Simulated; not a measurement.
WSSe (Janus 2H monolayer) at its r2SCAN geometry, run at 4 levels of theory. No magnetic order. The prototype was imposed, so other structures may be more stable.

The LDA input:
```yaml
crystal:
  lattice:
    - [3.2467161899, 0.0, 0.0]
    - [-1.623358095, 2.8117386993, 0.0]
    - [0.0, 0.0, 31.03517308]
  atoms:
    - { symbol: W, position: [0.3333333333, 0.6666666667, 0.2918038815] }
    - { symbol: S, position: [0.6666666667, 0.3333333333, 0.3409670598] }
    - { symbol: Se, position: [0.6666666667, 0.3333333333, 0.2372097072] }
  periodic: [true, true, false]
kpoints:
  mp_grid: { grid: [12, 12, 1] }
  band_path:
    path: [[0.0, 0.0, 0.0], [0.5, 0.0, 0.0], [0.3333333333, 0.3333333333, 0.0]]
    npoints: 1
hamiltonian:
  xc: lda
scf:
  occupations: { method: fixed }
  n_extra_bands: 4
output:
  forces: true
  stress: true
  eigenvalues: true
```

Main results, then, where recorded, the levels near the gap in eV from the Fermi energy (columns number the bands from 0), one row a point of the path (Γ, M, K):
```
Crystal: 3 atoms, lattice volume = 283.318 Å³
Symmetry: 6 space group operations
Space group: P3m1 (ITA 156)
```
```
Basis set: ecut = 420 eV, 5647 PW (Γ)
k-points: 19 of 144 (time reversal used)
SCF 1 converged in 9 iterations: F = -16384.755240 eV  dr2 = 3.12e-8
Free energy (F): -16384.755240 eV
Fermi energy:    -5.716890 eV
--- Forces (eV/Å), atoms counted from 1 ---
  atom   1  W       0.00000      0.00000      0.05121
  atom   2  S       0.00000      0.00000    -0.40610
  atom   3  Se      0.00000      0.00000      0.35444
--- 2D stress c σ (N/m, compression-positive) ---
       -3.878769       0.000000       0.000000
        0.000000      -3.878769       0.000000
        0.000000       0.000000       0.000000
  P = ½ c Tr σ = -3.8788 N/m
```
```tsv
band_13	band_14	band_15	band_16	band_17	band_18	band_19	band_20
-2.716	-2.132	-1.303	-1.303	-0.011	2.947	2.947	3.214
-4.192	-3.213	-2.030	-0.999	-0.848	2.606	2.971	3.835
-4.366	-3.731	-3.189	-2.223	0.000	1.666	3.136	3.812
```

The LDA gap is direct at K: 1.67 eV.

Task: Another run on the same cell gave
```
Basis set: ecut = 500 eV, 7127 PW (Γ)
k-points: 19 of 144 (time reversal used)
SCF 1 converged in 10 iterations: F = -16783.445109 eV  dr2 = 1.35e-8
Free energy (F): -16783.445109 eV
Fermi energy:    -5.650661 eV
--- Forces (eV/Å), atoms counted from 1 ---
  atom   1  W       0.00000      0.00000      0.00234
  atom   2  S       0.00000      0.00000    -0.00001
  atom   3  Se      0.00000      0.00000    -0.00220
--- 2D stress c σ (N/m, compression-positive) ---
       -0.014429       0.000000       0.000000
        0.000000      -0.014429       0.000000
        0.000000       0.000000       0.000000
  P = ½ c Tr σ = -0.0144 N/m
```
```tsv
band_13	band_14	band_15	band_16	band_17	band_18	band_19	band_20
-2.899	-2.288	-1.415	-1.415	0.000	3.116	3.116	3.351
-4.433	-3.418	-2.221	-1.170	-0.936	2.780	3.153	4.205
-4.579	-3.988	-3.399	-2.430	-0.002	1.795	3.392	4.036
```
Which level of theory and mesh gave it?

Result: It is r2SCAN, on 12×12×1; the blocks that differ from the first input, but for the band path:
```yaml
hamiltonian:
  xc: r2scan
```
With r2SCAN the valence top lies at Γ and the conduction bottom at K, 1.79 eV higher; the smallest vertical gap, at K, is 1.80 eV. Least and direct gap differ so little that the kind isn't settled. The mean stress is close to zero (-0.01 N/m).

HSE06+SOC. Against the first input these blocks differ (the band path and keys that only write files left aside):
```yaml
kpoints:
  mp_grid: { grid: [6, 6, 1] }
hamiltonian:
  xc: hse06
scf:
  occupations: { method: fixed }
  n_extra_bands: 8
magnetization:
  noncollinear: true
  spin_orbit: true
output:
  eigenvalues: true
```

```
Basis set: ecut = 420 eV, 5647 PW (Γ)
k-points: 7 of 36 (time reversal used)
SCF 1 stopped early in 7 iterations: F = -16782.774925 eV  dr2 = 8.67e-5
Exchange kernel: α = 0.2500, screened, ω = 0.2079 Å⁻¹, Wigner–Seitz truncation, v(0) = 1044.9317 eV·Å³, q-mesh 6×6×1
SCF 2 stopped early in 7 iterations: F = -16766.223665 eV  dr2 = 6.85e-6
hybrid outer 1: dexx = +8.564e-3 eV, tail = 6.85e-5 eV
SCF 3 converged in 5 iterations: F = -16766.223795 eV  dr2 = 8.08e-9
hybrid outer 2: dexx = +5.245e-7 eV, tail = 3.34e-8 eV, Δε = 2.45e-3 eV
Free energy (F): -16766.223795 eV
Fermi energy:    -5.548761 eV
```
```tsv
band_26	band_27	band_28	band_29	band_30	band_31	band_32	band_33	band_34	band_35	band_36	band_37	band_38	band_39	band_40	band_41
-3.360	-3.360	-2.824	-2.824	-1.946	-1.946	-1.652	-1.652	-0.289	-0.289	3.232	3.232	3.340	3.340	3.607	3.607
-5.152	-5.152	-3.998	-3.998	-2.775	-2.775	-1.658	-1.658	-1.289	-1.289	2.899	2.899	3.458	3.458	4.433	4.433
-5.426	-5.169	-4.718	-4.621	-4.073	-3.904	-3.025	-2.943	-0.540	0.000	1.845	1.848	3.605	3.605	4.160	4.609
```

With HSE06+SOC the gap is 1.85 eV and direct, at K.

Task: Another run on the same cell gave
```
Basis set: ecut = 420 eV, 5647 PW (Γ)
k-points: 7 of 36 (time reversal used)
SCF 1 stopped early in 7 iterations: F = -16572.299653 eV  dr2 = 8.98e-5
SCF 2 stopped early in 11 iterations: F = -16575.832368 eV  dr2 = 2.21e-4
hybrid outer 1: dexx = +7.563e-1 eV, tail = 1.44e-2 eV
SCF 3 converged in 12 iterations: F = -16575.839902 eV  dr2 = 6.16e-11
hybrid outer 2: dexx = +4.947e-4 eV, tail = 9.03e-5 eV, Δε = 4.46e-2 eV, ΔF = 1.04e-1 eV/Å
SCF 4 converged in 8 iterations: F = -16575.839986 eV  dr2 = 1.92e-10
hybrid outer 3: dexx = +5.874e-6 eV, tail = 4.87e-7 eV, Δε = 2.76e-3 eV, ΔF = 5.30e-3 eV/Å
SCF 5 converged in 5 iterations: F = -16575.839987 eV  dr2 = 8.89e-11
hybrid outer 4: dexx = +3.644e-8 eV, tail = 1.13e-8 eV, Δε = 1.14e-4 eV, ΔF = 9.62e-4 eV/Å
Free energy (F): -16575.839987 eV
Fermi energy:    -7.302386 eV
--- Forces (eV/Å), atoms counted from 1 ---
  atom   1  W       0.00000      0.00000    -0.36196
  atom   2  S       0.00000      0.00000    -0.02772
  atom   3  Se      0.00000      0.00000      0.38988
--- 2D stress c σ (N/m, compression-positive) ---
        1.760155       0.000000       0.000000
        0.000000       1.760155       0.000000
        0.000000       0.000000       0.000000
  P = ½ c Tr σ = 1.7602 N/m
```
```tsv
band_13	band_14	band_15	band_16	band_17	band_18	band_19	band_20
-4.742	-4.076	-2.330	-2.330	-0.526	7.223	8.006	8.137
-6.996	-5.363	-3.948	-2.338	-1.980	8.280	8.534	9.898
-6.921	-6.383	-5.469	-4.256	0.000	6.149	9.006	9.888
```
Which level of theory and mesh gave it?

Result: It is Hartree-Fock, judged by the exchange loop and the size of the gap (a near hybrid could fit too), on 6×6×1; the blocks that differ from the first input, but for the band path:
```yaml
kpoints:
  mp_grid: { grid: [6, 6, 1] }
hamiltonian:
  xc: hf
```
Hartree-Fock gives a direct gap of 6.15 eV at K. With the atoms held, the mean in-plane stress is +1.8 N/m (compression positive). The stress of a hybrid is loosely converged here.

Small level splittings and stresses of the hybrids carry the error of their coarser meshes.

Totals of different functionals, or with and without spin-orbit coupling, can't be compared.

Only the levels marked +SOC include spin-orbit coupling.

The meshes of the hybrids are coarse, so their gaps aren't converged to the digits shown.

For some runs the program warns that the potential is rough where the density is thin, which bears on empty states near the vacuum.

Run times: 7 timed runs behind this (inputs of 3 atoms) needed 7.8 to 37 s of wall time each (median 16 s), on 2 threads of AMD EPYC 7R13 (Zen 3), plus one NVIDIA H100 GPU for 4 of the runs. For example: LDA single point, 7.8 s on 2 threads; r2SCAN relaxation, 13 s on one NVIDIA H100 GPU, with 2 threads; r2SCAN single point, 24 s on 2 threads. Each time covers all that its run computed. The hosts were shared, and the program was a development build.
